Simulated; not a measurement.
**Could HfMgN2 exist in this structure?**

Plane-wave DFT with scalar-relativistic PAW potentials. The crystal relaxes under LDA to R-3m with a = 3.145 Å, c = 15.140 Å, 10.81 Å³/atom. No spin polarisation. The structure is a made-up candidate, not known to be the stable one.

```xyz
4
Lattice="1.5725 0.9079 5.0465 -1.5725 0.9079 5.0465 0.0000 -1.8158 5.0465" Properties=species:S:1:pos:R:3 pbc="T T T"
Mg    0.0000    0.0000    0.0000
Hf    0.0000    0.0000    7.5698
N     0.0000    0.0000   11.4164
N     0.0000    0.0000    3.7232
```

Task: Test it against the elements, against displacements at the zone centre and against strain.

Result:
- Energy over the elements: -1.753 eV/atom (LDA, standard states in the same functional, gases uncorrected)
- Optical modes at Γ: all 9 real, 162 to 659 cm⁻¹ (LDA, without the LO-TO term)
- Least eigenvalue of the elastic tensor: 102 GPa (LDA)

It passes all three tests. So it is a local minimum against everything tried and bound against the elements. Modes at other wave vectors, other structures and decomposition into other compounds weren't tested here.

Spin–orbit coupling is left out, which can shift energies with elements as heavy as these.

Time and hardware: 6 timed runs behind this took 0.66 s to 12 min of wall time each (median 21 s), on 1 to 4 threads (processor not recorded). For example: LDA cell relaxation (4 atoms), 36 s on one thread; LDA phonon run, 12 min on one thread. The times give a sense of scale, and aren't a controlled comparison. The program was a development build.
